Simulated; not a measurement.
Write a Python script for the program's Python interface that makes a ranking of structure types by relaxed energy of Ti3Cd on several prototypes. Settings (first run): PBEsol, PAW, cutoff 460 eV, 12×12×12 k-points, cold smearing of 0.1 eV.

`prototypes_ti3cd.py`:
```python
'''Ti3Cd on common prototypes, each relaxed.'''

import logging
import sys
import warnings

import dft as az
import numpy as np
import pandas as pd
import spglib

logging.basicConfig(stream=sys.stdout, format='%(levelname)s:%(name)s:%(message)s')
log = logging.getLogger('calc')
log.setLevel(logging.INFO)


def fe3al(first, second, a):
    return (
        az.Lattice.fcc(a)
        .space_group(225)
        .atom(first, (0, 0, 0))
        .atom(second, (0.5, 0.5, 0.5))
        .atom(second, (0.25, 0.25, 0.25))
        .primitive()
    )


def cu3au(a_site, b_site, a):
    return (
        az.Lattice.cubic(a)
        .space_group(221)
        .atom(a_site, (0, 0, 0))
        .atom(b_site, (0, 0.5, 0.5))
    )


def reo3(first, second, a):
    return (
        az.Lattice.cubic(a)
        .space_group(221)
        .atom(first, (0, 0, 0))
        .atom(second, (0.5, 0, 0))
    )


def ground_state(name, crystal):
    calc = crystal.calculation()
    calc = calc.functional(az.Functional.PBESOL).basis(460)
    calc = calc.kpoints(spacing=0.15).occupations('cold', width=0.1)
    calc = calc.stress()
    calc = calc.band_table()
    calc = calc.relax(force_tolerance=0.01, max_steps=60, cell=True)
    return calc.run(threads=1)

def relaxed_twice(name, crystal):
    # the second pass draws mesh and plane waves anew for the relaxed cell
    first = ground_state(name, crystal)
    again = az.Crystal(lattice=az.Lattice.of(first.lattice.cell_ang))
    for site in first.report['lattice']['sites']:
        again = again.atom(site['symbol'], site['position_frac'])
    return ground_state(name, again)


def volume_per_atom(outcome):
    return abs(np.linalg.det(outcome.lattice.cell_ang)) / len(outcome.lattice.sites)


def space_group(outcome):
    sites = outcome.report['lattice']['sites']
    kinds = sorted({site['symbol'] for site in sites})
    cell = (outcome.lattice.cell_ang, [site['position_frac'] for site in sites], [kinds.index(site['symbol']) for site in sites])
    return spglib.get_spacegroup(cell, symprec=0.01)

# a is a first guess in angstrom
warnings.simplefilter('ignore', az.DeckWarning)

phases = {}
phases['Fe3Al'] = fe3al('Cd', 'Ti', 6.59)
phases['Cu3Au'] = cu3au('Cd', 'Ti', 4.15)
phases['ReO3'] = reo3('Cd', 'Ti', 4.53)

done = {}
for name, crystal in phases.items():
    done[name] = relaxed_twice(name, crystal)
    log.info(f'{name}: {done[name].report["energy_sigma0_ev"]:.4f} eV, {len(done[name].lattice.sites)} atoms')

energy = {name: o.report['energy_sigma0_ev'] / len(o.lattice.sites) for name, o in done.items()}
lowest = min(energy.values())
rows = [(name, len(o.lattice.sites), 1000 * (energy[name] - lowest), volume_per_atom(o), space_group(o)) for name, o in done.items()]
rows.sort(key=lambda row: row[2])
print(pd.DataFrame(rows, columns=['phase', 'atoms', 'dE (meV/atom)', 'V (A^3/atom)', 'space group']).round(4).to_string(index=False))
```

```console
$ python prototypes_ti3cd.py
INFO:calc:Fe3Al: -15605.2595 eV, 4 atoms
INFO:calc:Cu3Au: -15605.7415 eV, 4 atoms
INFO:calc:ReO3: -15597.1925 eV, 4 atoms
phase  atoms  dE (meV/atom)  V (A^3/atom) space group
Cu3Au      4         0.0000       17.0863 Pm-3m (221)
Fe3Al      4       120.5100       17.0946 Fm-3m (225)
 ReO3      4      2137.2608       31.6574 Pm-3m (221)
```

Notes:
- Absolute energies stand on the zero of these potentials, so only differences at equal settings mean something.
- The cells are built on prototypes, so most aren't the phase found in nature. Rows bear the name of their start, and a relaxation keeps or raises the symmetry. Differences under 10 to 15 meV an atom lie within the error of mesh and functional.
- Finished in 4.4 min on 1 thread of Arm Neoverse V1, on a shared host, peak memory 0.68 GiB.
